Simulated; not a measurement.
The cell is a computed one, relaxed with DFT PBE, scalar-relativistic, plane waves, PAW, from a structure search; it needn't be the ground state.

Space group P4/nmm:1 (No. 129). a = 2.882 Å, b = 2.882 Å, c = 20.509 Å, α = 90.00°, β = 90.00°, γ = 90.00°
```tsv
atom	site	symmetry	x	y	z
Mg	2c	4mm	0.0000	0.5000	0.9455
Zn	2c	4mm	0.0000	0.5000	0.7266
Zn	2c	4mm	0.5000	0.0000	0.6362
Zn	2c	4mm	0.0000	0.5000	0.5450
Zn	2c	4mm	0.5000	0.0000	0.8142
O	2c	4mm	0.0000	0.5000	0.0538
```

Kinematic powder pattern with Cu Kα radiation (1.5418 Å), neutral-atom form factors and the Lorentz–polarisation factor, no thermal motion; peaks from 8° to 90° over 1 % of the strongest.

Question: What powder pattern does it give?

Answer: The strongest line lies at 38.16°.

```tsv
2θ (°)	d (Å)	I (%)
8.62	10.254	15
17.30	5.127	2.7
21.67	4.102	1.8
31.34	2.854	2.2
32.27	2.774	3.5
35.00	2.564	2.8
35.74	2.512	2.9
38.16	2.358	100
39.55	2.279	4.0
40.96	2.203	83
44.16	2.051	4.2
44.46	2.038	66
44.69	2.028	4.2
45.38	1.999	1.5
47.47	1.915	2.2
48.85	1.864	14
51.10	1.788	2.1
53.63	1.709	3.6
57.80	1.595	2.3
61.00	1.519	4.0
64.46	1.446	4.9
64.69	1.441	20
64.87	1.437	1.4
68.17	1.376	20
72.13	1.310	5.5
76.34	1.248	1.7
77.66	1.230	23
78.54	1.218	1.8
79.47	1.206	21
81.67	1.179	2.3
82.33	1.171	6.4
85.09	1.140	11
87.70	1.113	10
88.82	1.102	3.1
```

One of the runs behind this, the PBE cell relaxation (12 atoms in its input), took 15 min (wall time) on one thread of Intel Xeon at 2.5 GHz (Skylake/Cascade Lake), with a peak memory of 0.72 GiB. The command was `dft run input.yaml --threads 1 --pin off --max-ram 2560MiB --backend cpu --events-out ev --progress --plain --runs-dir out`. The host was shared, and the program was a development build.
